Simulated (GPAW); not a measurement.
The system is GaAs.

```
Ga As
1.0
     5.45633    0.00000    0.00000
     0.00000    2.45426    2.07716
     0.00000   -2.45426    2.07716
Ga As
1 1
Direct
  0.00000 0.13801 0.13801
  0.00000 0.69430 0.69430
```

The cell was built by a generator and needn't be a form met in nature.

| Item | Value |
| --- | --- |
| Program | GPAW 26.7.0 |
| Task | relaxation of cell and atoms |
| Functional | PBE |
| Dispersion | D3(BJ) |
| Potentials or basis | GPAW PAW data sets (gpaw-data 1.2.1) |
| Cutoff | 600 eV |
| Basis | pw |
| k mesh | 5 × 8 × 8 |
| Occupations | fermi-dirac, width 0.05 eV |
| Spin | no spin polarisation |

At the start: pressure 40.3 GPa; volume 27.82 Å³/atom.

Problem. Where does the relaxation end?

Solution. Over 32 steps the energy falls by 2325.2 meV/atom and the volume is 19.26 Å³/atom (-30.8 %); space group P4/mmm (No. 123, to 0.05 Å).

The path:
| step | energy change (eV) | largest force (eV/Å) | pressure (GPa) | volume (Å³) |
| --- | --- | --- | --- | --- |
| 1 | 0.0000 | 13.5852 | 40.32 | 55.63 |
| 2 | -3.2059 | 1.8034 | 10.61 | 62.77 |
| 3 | -3.6384 | 0.4854 | 4.20 | 66.28 |
| 4 | -3.7742 | 0.1071 | 1.13 | 69.04 |
| 5 | -3.7925 | 0.0224 | -0.22 | 70.32 |
| 6 | -3.7935 | 0.0104 | -0.40 | 70.41 |
| 7 | -3.7951 | 0.0043 | -0.57 | 70.27 |
| 8 | -3.7991 | 0.0308 | -0.79 | 69.48 |
| 9 | -3.8087 | 0.0732 | -1.05 | 66.93 |
| 10 | -3.8421 | 0.1265 | -1.17 | 60.83 |
| 11 | -3.9087 | 0.1554 | -1.08 | 55.28 |
| 12 | -3.9924 | 0.1550 | -1.18 | 50.33 |
| 13 | -4.1353 | 0.0876 | -0.88 | 45.90 |
| 14 | -4.2606 | 0.0756 | -0.28 | 41.98 |
| 15 | -4.3619 | 0.1719 | 2.96 | 38.49 |
| 16 | -4.4636 | 0.2958 | 9.52 | 35.75 |
| 17 | -4.5077 | 0.2572 | 3.77 | 37.58 |
| 18 | -4.5892 | 0.2442 | 0.99 | 38.70 |
| 19 | -4.6060 | 0.2066 | -0.14 | 39.37 |
| 20 | -4.6141 | 0.1506 | -0.89 | 39.90 |
| 21 | -4.6168 | 0.1598 | -0.93 | 39.81 |
| 22 | -4.6269 | 0.1599 | -1.00 | 39.48 |
| 23 | -4.6295 | 0.0483 | -0.11 | 38.39 |
| 24 | -4.6422 | 0.0689 | -0.61 | 38.87 |
| 25 | -4.6466 | 0.0529 | -0.40 | 38.80 |
| 26 | -4.6489 | 0.0076 | -0.01 | 38.58 |
| 27 | -4.6491 | 0.0322 | -0.03 | 38.59 |
| 28 | -4.6492 | 0.0384 | -0.09 | 38.61 |
| 29 | -4.6495 | 0.0474 | -0.25 | 38.67 |
| 30 | -4.6500 | 0.0378 | -0.29 | 38.66 |
| 31 | -4.6503 | 0.0078 | -0.18 | 38.60 |
| 32 | -4.6504 | 0.0009 | -0.02 | 38.52 |

Final structure:
```
Ga As
1.0
     2.56160    0.00000    0.00000
     0.00000    2.74232    2.74176
     0.00000   -2.74232    2.74176
Ga As
1 1
Cartesian
  0.0000 0.0000 0.9110
  0.0000 0.0000 3.6530
```

Caveat: the real-space grid changes only in steps as the cell moves; the volume moved by over 15 % at a fixed basis, so the end points are rough.

Run time: the PBE+D3(BJ) cell relaxation behind this (2 atoms in its input) took 6.8 min (wall time) on one thread of Arm Neoverse V2. The host was shared with other jobs.
